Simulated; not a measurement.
Level of theory: DFT PBE, scalar-relativistic, plane waves, PAW. All cells share a 420 eV cutoff and Γ-centred k meshes spaced at most about 0.3 Å⁻¹ (about 0.25 or finer for metals, 2π included). No spin polarisation.

Temperature and zero-point effects are left out.

**Question.** Which of these relaxed structures of Sn₃GeO is the lowest in energy?
A.

Space group R3:H (No. 146). a = 6.849 Å, b = 6.849 Å, c = 8.901 Å, α = 90.00°, β = 90.00°, γ = 120.00°
```csv
atom,site,symmetry,x,y,z
Sn,9b,1,0.4234,0.0254,0.1330
Ge,3a,3.,0.3333,0.6667,0.8384
O,3a,3.,0.3333,0.6667,0.0649
```

B.

Space group Pm-3m (No. 221). a = 4.855 Å, b = 4.855 Å, c = 4.855 Å, α = 90.00°, β = 90.00°, γ = 90.00°
```json
{"atom": "Sn", "site": "3d", "symmetry": "4/mm.m", "x": "0.5000", "y": "0.0000", "z": "0.0000"}
{"atom": "Ge", "site": "1b", "symmetry": "m-3m", "x": "0.5000", "y": "0.5000", "z": "0.5000"}
{"atom": "O", "site": "1a", "symmetry": "m-3m", "x": "0.0000", "y": "0.0000", "z": "0.0000"}
```

**Answer.** A. The other, B, lies 152 meV/atom higher. Forms: A R3; B antiperovskite type, Pm-3m. Counting Ge or Sn atoms around O (for each partner element, those within 1.25 times its shortest distance or 1.15 times the sum of covalent radii, where it is the nearest in units of that sum or under 1.3; the shortest distance is added where it exceeds 1.18 times the sum of covalent radii): A has O 4; B has O 6 from 2.4 Å. Both come from invented guesses.

Cells relaxed within their symmetry can be saddle points. Some candidate types were left out of the draw beforehand, so a known form may be missing.
